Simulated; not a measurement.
**EuS (WC type): other levels of theory at one geometry**

An exercise on one series of results from a longer session: the logs are not shown, and one member is left open.

Computed with an electronic-structure code (DFT at several levels, plane waves, PAW, unless a step's input says otherwise).

2 further runs of the same task are left out: 2 that didn't finish. Runs told in other sessions of the task aren't counted.

### The structure to begin with

It takes space group P-6m2 (No. 187, hexagonal). Conventional cell: a = 4.091 Å, b = 4.091 Å, c = 3.747 Å, α = 90.00°, β = 90.00°, γ = 120.00°. Eu (site symmetry -6m2) has 6 S at 3.01 Å in its first shell of neighbours. Around S (site symmetry -6m2) lie 6 Eu at 3.01 Å.

As a file:

```
CELL_PARAMETERS angstrom
4.09084 0.00000 0.00000
-2.04542 3.54277 0.00000
0.00000 0.00000 3.74737
ATOMIC_POSITIONS crystal
Eu 0.00000 0.00000 0.00000
S 0.66667 0.33333 0.50000
```

This cell comes from an earlier session at PBE+U (U_eff = 6 eV on Eu 4f): 27.155 Å³/atom at 0.00 GPa, on a 8×8×6 mesh, gap on the mesh 1.21 eV, spin moments in the atoms' spheres Eu 6.88; S -0.06 μB.

Levels to run: PBE+U with U = 3 eV on Eu 4f; PBE+U with U = 2 eV on Eu 4f; PBE+U+SOC with U = 6 eV on Eu 4f, moments along [001]; HSE06; PBE+U+SOC with U = 6 eV on Eu 4f, moments along [111]. Hardware: 2 threads of Arm Neoverse V2, shared host.

The first run:

input.yaml

```yaml
crystal:
  lattice:
    - [4.0908432318, 0.0, 0.0]
    - [-2.0454216159, 3.5427741616, 0.0]
    - [0.0, 0.0, 3.7473742408]
  atoms:
    - { symbol: Eu, position: [0.0, 0.0, 0.0], spin: 7.57 }
    - { symbol: S, position: [0.6666666667, 0.3333333333, 0.5] }
basis:
  ecutwfc: 420
  ecutrho_ratio: 4
kpoints:
  mp_grid: { grid: [8, 8, 6] }
hamiltonian:
  xc: pbe
  hubbard: { sites: [{ species: Eu, l: f, u_eff: 3.0 }] }
scf:
  occupations: { method: gaussian, width: 0.05 }
  lower_state_search: "off"
output:
  forces: true
  stress: true
  eigenvalues: true
  populations: true
  hubbard: { sites: [{ species: Eu, l: f }] }
  dos: { projected: true, de: 0.02 }
magnetization:
  spin_polarized: true
checkpoint:
  read: start.run
  write: ck
  compress: false
  write_wavefunctions: false
  write_every: 100000
```

start.run holds the state of a PBE+U run on this cell.

Launch:

```
$ dft run input.yaml --threads 2 --pin off --max-ram 2662MiB --backend cpu --events-out ev --progress --plain --runs-dir out
```

Steps of the session up to this table: PBE+U with U = 3 eV on Eu 4f; PBE+U with U = 2 eV on Eu 4f; Seeding on a coarse mesh: PBE+U+SOC with U = 6 eV on Eu 4f, moments along [001]; PBE+U+SOC with U = 6 eV on Eu 4f, moments along [001]; HSE06; Seeding on a coarse mesh: PBE+U+SOC with U = 6 eV on Eu 4f, moments along [111]; PBE+U+SOC with U = 6 eV on Eu 4f, moments along [111].

One table of the session follows, with a row left open; its other results are not shown here.

| level | gap on the mesh (eV) | pressure (GPa) | largest spin moment (μB) |
| --- | --- | --- | --- |
| PBE+U with U = 6 eV on Eu 4f | 1.21 | 0.0 | 6.88 |
| PBE+U with U = 2 eV on Eu 4f | 0.09 | -1.0 | 6.85 |
| PBE+U with U = 3 eV on Eu 4f | 0.42 | -0.7 | 6.86 |
| PBE+U+SOC with U = 6 eV on Eu 4f, moments along [001] | 1.18 | -0.1 | 6.84 |
| PBE+U+SOC with U = 6 eV on Eu 4f, moments along [111] | 1.16 | -0.1 | 6.84 |
| HSE06 | ? | ? | ? |

Q: Estimate the row for HSE06 from the others.

The run gave: gap on the mesh (eV): 1.45; pressure (GPa): -0.4; largest spin moment (μB): 6.91. In the column «gap on the mesh (eV)» it is the highest.

To keep in mind: Runs that start from the base's state can stay on it, so another U may have a lower state that wasn't reached. Warnings in the runs' records: stress scf threshold loose, stability check not made, stress exchange threshold loose.

Time and hardware: 8 timed runs behind this (inputs of 2 atoms) needed 5.6 s to 2 min of wall time each (median 24 s), on 2 threads of Arm Neoverse V2. Of these: PBE+U single point (2 runs), 5.6 to 5.9 s each; PBE+U single point with spin-orbit coupling (4 runs), 17 s to 2 min each; HSE06 single point, 57 s. This isn't a like-for-like benchmark. The machines were shared, and the program was a development build.
